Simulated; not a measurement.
Level of theory: DFT PBE, scalar-relativistic, plane waves, PAW. Settings: cutoff 420 eV, Γ-centred meshes spaced at most about 0.3 Å⁻¹, and about 0.25 Å⁻¹ or finer for metals (2π included), Gaussian smearing. Collinear spin in cells that started with moments and kept them past the coarse steps, no spin elsewhere.

Temperature and zero-point effects are left out. All come from trial cells, and lower structures may exist.

Question: Which of these relaxed structures of Sr₃NbO₂ is the lowest in energy?
A.

```
CELL_PARAMETERS angstrom
3.28415 -7.94229 0.00000
3.28415 7.94229 0.00000
0.00000 0.00000 3.45772
ATOMIC_POSITIONS crystal
Sr 0.28212 0.71788 0.00000
Sr 0.71788 0.28212 0.00000
Sr 0.00000 0.00000 0.50000
Nb 0.50000 0.50000 0.00000
O 0.00000 0.50000 0.50000
O 0.50000 0.00000 0.50000
```

B.

```
CELL_PARAMETERS angstrom
6.93392 0.00000 0.00000
-3.46696 6.00495 0.00000
0.00000 0.00000 3.26082
ATOMIC_POSITIONS crystal
Sr 0.50000 0.00000 0.00000
Sr 0.00000 0.50000 0.00000
Sr 0.50000 0.50000 0.00000
Nb 0.00000 0.00000 0.50000
O 0.33333 0.66667 0.50000
O 0.66667 0.33333 0.50000
```

C.

```
CELL_PARAMETERS angstrom
3.62440 -6.58307 0.00000
3.62440 6.58307 0.00000
0.00000 0.00000 3.76966
ATOMIC_POSITIONS crystal
Sr 0.20789 0.79211 0.50000
Sr 0.79211 0.20789 0.50000
Sr 0.50000 0.50000 0.00000
Nb 0.00000 0.00000 0.00000
O 0.62757 0.37243 0.50000
O 0.37243 0.62757 0.50000
```

Answer: B. It has space group P6/mmm (No. 191); the next, A, with space group Cmmm (No. 65), lies 0.35 eV/atom higher. Largest moments: B 2.4 μB, A 2.7 μB, C 3.0 μB. Counting O atoms around Nb and Sr (those within 1.25 times the shortest such distance or 1.15 times the sum of covalent radii, 1.27 where that leaves under three; the shortest distance is added where it exceeds 1.18 times the sum of covalent radii; a slash parts the counts of unlike sites), the lowest has Sr 4, Nb 6 from 4.0 Å and the next has Sr 4/4 from 4.3 Å, Nb 8 from 4.6 Å.

Another magnetic order may lie lower. Cells relaxed within their symmetry can be saddle points. Some types were kept out of the candidates beforehand, so the set may lack a known form.

Run times: 3 of the runs behind this (PBE cell relaxation; inputs of 6 atoms) took 6 to 19 min of wall time each, on one thread of Intel Xeon at 2.5 GHz (Skylake/Cascade Lake). Launch command: `dft run input.yaml --threads 1 --pin off --max-ram 2560MiB --backend cpu --events-out ev --progress --plain --runs-dir out`. The hosts were shared, so the times are rough. The program was a development build.
